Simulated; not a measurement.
A 6-atom cell of HfSnO4 built on the cubic fluorite structure (relaxed group R-3m): a relaxation of cell and atoms (PBEsol). It starts from the PBE minimum.

```yaml
crystal:
  lattice:
    - [1.7811672584, 1.0283573943, 6.1183615607]
    - [-1.7811672584, 1.0283573943, 6.1183615607]
    - [0.0, -2.0567147941, 6.1183615598]
  atoms:
    - { symbol: Hf, position: [0.0, 0.0, 0.0] }
    - { symbol: O, position: [0.123882526, 0.123882526, 0.123882526] }
    - { symbol: O, position: [0.3751392505, 0.3751392505, 0.3751392505] }
    - { symbol: Sn, position: [0.5, 0.5, 0.5] }
    - { symbol: O, position: [0.6248607495, 0.6248607495, 0.6248607495] }
    - { symbol: O, position: [0.876117474, 0.876117474, 0.876117474] }
kpoints:
  mp_grid: { grid: [8, 8, 8] }
hamiltonian:
  xc: pbesol
scf:
  occupations: { method: fermi_dirac, width: 0.02 }
relax:
  f_tol: 0.005
  cell: {}
```

The trajectory has 8 recorded frames, each with fractional positions and then forces in eV/Å along x, y and z. Some frames, the last among them, repeat a geometry solved again on a basis re-selected at its cell; pressure is positive in compression.

Step 1: energy 0.0 meV/atom from step 1, largest force component 0.044 eV/Å, pressure -7.21 GPa; a = 6.455 Å, b = 6.455 Å, c = 6.455 Å, α = 32.04°, β = 32.04°, γ = 32.04°
```
Hf 0.0000 0.0000 0.0000     0.000   0.000   0.000
O  0.1239 0.1239 0.1239     0.000   0.000  -0.004
O  0.3751 0.3751 0.3751     0.000   0.000  -0.044
Sn 0.5000 0.5000 0.5000     0.000   0.000   0.000
O  0.6249 0.6249 0.6249     0.000   0.000   0.044
O  0.8761 0.8761 0.8761     0.000   0.000   0.004
```

Step 2: energy -10.3 meV/atom from step 1, largest force component 0.096 eV/Å, pressure +1.39 GPa; a = 6.377 Å, b = 6.377 Å, c = 6.377 Å, α = 32.01°, β = 32.01°, γ = 32.01°
```
Hf 0.0000 0.0000 0.0000     0.000   0.000   0.000
O  0.1236 0.1236 0.1236     0.000   0.000   0.096
O  0.3753 0.3753 0.3753     0.000   0.000   0.041
Sn 0.5000 0.5000 0.5000     0.000   0.000   0.000
O  0.6247 0.6247 0.6247     0.000   0.000  -0.041
O  0.8764 0.8764 0.8764     0.000   0.000  -0.096
```

Q: Estimate where the relaxation ends.

A:
Step 3: energy -10.3 meV/atom from step 1, largest force component 0.016 eV/Å, pressure -0.05 GPa; a = 6.384 Å, b = 6.384 Å, c = 6.384 Å, α = 32.06°, β = 32.06°, γ = 32.06°
```
Hf 0.0000 0.0000 0.0000     0.000   0.000   0.000
O  0.1239 0.1239 0.1239     0.000   0.000  -0.016
O  0.3753 0.3753 0.3753     0.000   0.000   0.011
Sn 0.5000 0.5000 0.5000     0.000   0.000   0.000
O  0.6247 0.6247 0.6247     0.000   0.000  -0.011
O  0.8761 0.8761 0.8761     0.000   0.000   0.016
```

Step 4: energy -10.3 meV/atom from step 1, largest force component 0.002 eV/Å, pressure -0.01 GPa; a = 6.384 Å, b = 6.384 Å, c = 6.384 Å, α = 32.06°, β = 32.06°, γ = 32.06°
```
Hf 0.0000 0.0000 0.0000     0.000   0.000   0.000
O  0.1239 0.1239 0.1239     0.000   0.000  -0.002
O  0.3754 0.3754 0.3754     0.000   0.000   0.000
Sn 0.5000 0.5000 0.5000     0.000   0.000   0.000
O  0.6246 0.6246 0.6246     0.000   0.000   0.000
O  0.8761 0.8761 0.8761     0.000   0.000   0.002
```

Step 5: energy -10.3 meV/atom from step 1, largest force component 0.000 eV/Å, pressure -0.01 GPa; a = 6.383 Å, b = 6.383 Å, c = 6.383 Å, α = 32.06°, β = 32.06°, γ = 32.06°
```
Hf 0.0000 0.0000 0.0000     0.000   0.000   0.000
O  0.1239 0.1239 0.1239     0.000   0.000   0.000
O  0.3754 0.3754 0.3754     0.000   0.000   0.000
Sn 0.5000 0.5000 0.5000     0.000   0.000   0.000
O  0.6246 0.6246 0.6246     0.000   0.000   0.000
O  0.8761 0.8761 0.8761     0.000   0.000   0.000
```

Step 6: energy -8.4 meV/atom from step 1, largest force component 0.000 eV/Å, pressure -0.28 GPa; a = 6.383 Å, b = 6.383 Å, c = 6.383 Å, α = 32.06°, β = 32.06°, γ = 32.06°
```
Hf 0.0000 0.0000 0.0000     0.000   0.000   0.000
O  0.1239 0.1239 0.1239     0.000   0.000   0.000
O  0.3754 0.3754 0.3754     0.000   0.000   0.000
Sn 0.5000 0.5000 0.5000     0.000   0.000   0.000
O  0.6246 0.6246 0.6246     0.000   0.000   0.000
O  0.8761 0.8761 0.8761     0.000   0.000   0.000
```

Step 7: energy -8.5 meV/atom from step 1, largest force component 0.001 eV/Å, pressure 0.00 GPa; a = 6.377 Å, b = 6.377 Å, c = 6.377 Å, α = 32.09°, β = 32.09°, γ = 32.09°
```
Hf 0.0000 0.0000 0.0000     0.000   0.000   0.000
O  0.1239 0.1239 0.1239     0.000   0.000   0.000
O  0.3754 0.3754 0.3754     0.000   0.000   0.001
Sn 0.5000 0.5000 0.5000     0.000   0.000   0.000
O  0.6246 0.6246 0.6246     0.000   0.000  -0.001
O  0.8761 0.8761 0.8761     0.000   0.000   0.000
```

Step 8: energy -8.4 meV/atom from step 1, largest force component 0.001 eV/Å, pressure -0.01 GPa; a = 6.377 Å, b = 6.377 Å, c = 6.377 Å, α = 32.09°, β = 32.09°, γ = 32.09°
```
Hf 0.0000 0.0000 0.0000     0.000   0.000   0.000
O  0.1239 0.1239 0.1239     0.000   0.000   0.000
O  0.3754 0.3754 0.3754     0.000   0.000   0.001
Sn 0.5000 0.5000 0.5000     0.000   0.000   0.000
O  0.6246 0.6246 0.6246     0.000   0.000  -0.001
O  0.8761 0.8761 0.8761     0.000   0.000   0.000
```

In 6 steps the volume changed by -3.3 %; between the first SCF and the last, each on a basis chosen for its cell, the energy fell by 8.4 meV an atom. Final cell: space group R-3m (No. 166), trigonal; conventional cell a = 3.525 Å, c = 18.132 Å, 10.84 Å³ an atom. Hf has 8 O at 2.17–2.25 Å; O has 3 Sn at 2.18 Å and 1 Hf at 2.25 Å; O has 3 Hf at 2.17 Å and 1 Sn at 2.26 Å; Sn has 8 O at 2.18–2.26 Å.

Command: `dft run input.yaml --threads 4 --pin off --max-ram 6451MiB --backend cpu --events-out ev --progress --plain --runs-dir out`. It took 6.5 s on 4 threads of AMD EPYC 9R45 96-Core Processor (Zen 5), with other jobs on the host, load about 0.4 per core; peak host memory 0.56 GiB.

Spin-unpolarised throughout. Whether this structure exists isn't addressed.
